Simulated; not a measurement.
**How settings move the G0W0 gap of Cs₃Bi (BiF3 type)**

Cs₃Bi (BiF3 type), relaxed with r2SCAN; one-shot G0W0 without spin-orbit coupling. The cell comes from a prototype generator: it can be a known phase or a hypothetical one. Spin polarisation is off.

```
CELL_PARAMETERS angstrom
0.00000 4.68023 4.68023
4.68023 0.00000 4.68023
4.68023 4.68023 0.00000
ATOMIC_POSITIONS crystal
Cs 0.25000 0.25000 0.25000
Cs 0.75000 0.75000 0.75000
Cs 0.50000 0.50000 0.50000
Bi 0.00000 0.00000 0.00000
```

Gaps are read over the mesh points alone. G0W0 values are finite-basis, finite-mesh values.
```csv
start,potentials,frequency model,mesh,empty bands,screening cutoff (eV),Kohn-Sham gap (eV),G0W0 gap (eV),rough cost
PBE,PAW,contour deformation,2×2×2,333,80,0.25,0.68,50 core-seconds
PBE,PAW,contour deformation,2×2×2,771,140,0.25,0.72,5 core-minutes
PBE,PAW,contour deformation,2×2×2,1416,210,0.25,0.71,28 core-minutes
HSE06,PAW,contour deformation,2×2×2,771,140,0.79,1.04,25 core-minutes
r2SCAN,PAW,contour deformation,2×2×2,771,140,0.75,0.96,5 core-minutes
PBE,PAW,Godby-Needs pole,2×2×2,771,140,0.25,0.75,4 core-minutes
PBE,PAW,contour deformation,4×4×4,333,80,0.33,0.87,6 core-minutes
PBE,norm-conserving,contour deformation,2×2×2,771,140,0.24,0.71,8 core-minutes
```

Over the mesh points the PBE gap of 0.25 eV becomes a quasiparticle gap of 0.71 eV (X to Γ), a change of +0.46 eV. Renormalisation factors Z lie between 0.68 and 0.71.

Raising bands and cutoff together moves the gap by +0.04 eV (80 to 140 eV), then -0.01 eV (140 to 210 eV); the last step is small, which bounds nothing strictly. Starting from HSE06 (0.79 eV against PBE's 0.25 eV) gives 1.04 eV, +0.32 eV from G0W0@PBE at the same screening cutoff. Starting from r2SCAN (0.75 eV against PBE's 0.25 eV) gives 0.96 eV, +0.24 eV from G0W0@PBE at the same screening cutoff. The Godby-Needs plasmon pole differs from contour deformation by +0.03 eV. A 4×4×4 mesh in place of 2×2×2 changes the opening over PBE by +0.11 eV (the gap on the mesh by +0.19 eV, the PBE gap by +0.08 eV). Norm-conserving potentials (wave cutoff 898 eV against 420 eV) shift the quasiparticle gap by -0.01 eV and the PBE gap by -0.01 eV. On these meshes the dielectric constant comes out too large, which adds an error that these runs don't bound. r2SCAN runs take a wave cutoff of 500 eV.

The program warns that the k mesh is coarse for exact exchange in some of these runs, so their gaps aren't converged.

Hardware for the timed runs behind this: 2 threads of Arm Neoverse V1. The hosts were shared, and the program was a development build.
